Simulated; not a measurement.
Input

```yaml
crystal:
  lattice:
    - [4.9529043619, 0.0, 0.0]
    - [0.0, 4.9529043619, 0.0]
    - [0.0, 0.0, 4.9529043619]
  atoms:
    - { symbol: Re, position: [1.0, 1.0, 0.0] }
    - { symbol: Re, position: [0.5, 0.5, 0.5] }
    - { symbol: Re, position: [0.25, 1.0, 0.5] }
    - { symbol: Re, position: [0.75, 0.0, 0.5] }
    - { symbol: Re, position: [0.5, 0.25, 0.0] }
    - { symbol: Re, position: [0.5, 0.75, 0.0] }
    - { symbol: Re, position: [1.0, 0.5, 0.25] }
    - { symbol: Re, position: [0.0, 0.5, 0.75] }
hamiltonian:
  xc: pbe
  pseudopotentials:
    kind: paw
    paw:
      Re: "pseudopotentials/Re.paw"
basis:
  ecutwfc: 420
  fft_grid_basis: typed
kpoints:
  mp_grid: { grid: [7, 7, 7], shift: [0, 0, 0] }
magnetization:
  spin_polarized: false
scf:
  occupations: { method: fermi_dirac, width: 0.1 }
```

Output

```
Engine: dft, x86_64-unknown-linux-gnu
Pseudopotentials: kind: paw
Pseudopotential: Re, paw, valence charge 15, recommended cutoff 420 eV (normal) 
Functional definition: PBE
  parameter kappa = 0.804
  parameter beta = 0.06672455060314922
  exchange = pbe_x(kappa = kappa, mu = beta*pi^2/3)
  correlation = pbe_c(beta = beta)
Crystal: 8 atoms, lattice volume = 121.501 Å³
Basis set: ecut = 420 eV, 2373 PW (Γ)
Bands: 72, of which v1, the nominal top of the filled ones, is band 60 counted from 1 (59 counted from 0)
Symmetry: 48 space group operations
Space group: Pm-3n (ITA 223), of the structure as read, at distance tolerance 5.0e-5 Å
k-points: 20 of 343
Non-local potential: Re, projectors of the file, l = 0: 3, l = 1: 2, l = 2: 2, l = 3: 1
PAW form: soft (Blöchl's): semilocal exchange-correlation on the pseudo side does not see the compensation charge
PAW one-centre angular grid: Re, 590 points (default); XC on 64 Gauss nodes
Initial density: superposition of atomic densities (neutral atoms: chi_scale 0, normalization atom), corrected by the library's trained network
Initial wavefunctions: pseudopotential atomic-orbital guess
Functional: x = pbe(κ = 0.804, μ = 0.2195149727645171), c = pbe(β = 0.06672455060314922)
SCF iter   1: F=—  HF=-86943.347144 eV  |F-HF|=—  |Δ(HF+E_count)|=         —  Δρ=7.69e-3  dr2=3.98e-2  ethr=1.77e-3  ⟨swp⟩=4.8  Hψ=4604  notcnv=0
SCF iter   2: F=—  HF=-86943.344812 eV  |F-HF|=—  |Δ(HF+E_count)|=   2.33e-3  Δρ=4.15e-3  dr2=1.12e-2  ethr=3.32e-5  ⟨swp⟩=1.9  Hψ=1784  notcnv=0
SCF iter   3: F=—  HF=-86943.344126 eV  |F-HF|=—  |Δ(HF+E_count)|=   6.86e-4  Δρ=4.06e-4  dr2=9.26e-5  ethr=9.37e-6  ⟨swp⟩=2.4  Hψ=2208  notcnv=0
SCF iter   4: F=—  HF=-86943.344140 eV  |F-HF|=—  |Δ(HF+E_count)|=   1.43e-5  Δρ=7.18e-5  dr2=7.01e-6  ethr=7.72e-8  ⟨swp⟩=2.3  Hψ=2269  notcnv=0
SCF iter   5: F=—  HF=-86943.344139 eV  |F-HF|=—  |Δ(HF+E_count)|=   7.80e-7  Δρ=1.57e-5  dr2=2.34e-7  ethr=5.84e-9  ⟨swp⟩=2.0  Hψ=1779  notcnv=0
SCF iter   6: F=-86943.344139 eV  HF=-86943.344139 eV  |F-HF|=4.31e-9  |Δ(HF+E_count)|=   3.93e-8  Δρ=2.82e-6  dr2=9.50e-9  ethr=8.33e-11  ⟨swp⟩=2.0  Hψ=2728  notcnv=0
SCF 1 converged in 6 iterations: F = -86943.344139 eV  dr2 = 9.50e-9
SCF converged after 6 iterations
Free energy (F): -86943.344139 eV
Harris-Foulkes:  -86943.344139 eV  (|F-HF|=4.31e-9)
Internal energy: -86943.074386 eV  (E = F + TS)
E sigma→0 (E₀):  -86943.209263 eV
Entropy (-TS):   -0.269753 eV (-33.719 meV/atom)
Fermi energy:    23.807058 eV
--- Per-component energies (eV) ---
  E_band       = -672.655294
  E_kinetic    = 4322.304445
  E_local      = -6337.886492  (includes V_loc(G=0)·N_el)
  E_nonlocal   = 389.203479
  E_hartree    = 2265.136559
  E_xc         = -3229.342098
  E_vxc        = -2429.388650  (∫ρ·V_xc dr)
  E_paw        = -69271.943822  (= ΣΔE_a)
  E_vpaw       = -1147.161165  (= ΣTr[D̂ρ^β])
  E_aug_tail   = -0.000570  (compensation charges beyond the density's cutoff)
  E_ewald      = -15080.545887
  E_smearing   = -0.269753  (= −TS)
  E_closure    = 0.000000  (closes the sum)
  Σ components = -86943.344139   (vs F -86943.344139, Δ=0.00e0)
```

Cost: the run behind this (8 atoms in its input) took 5.7 s on 2 threads (processor not recorded). The program was a development build.
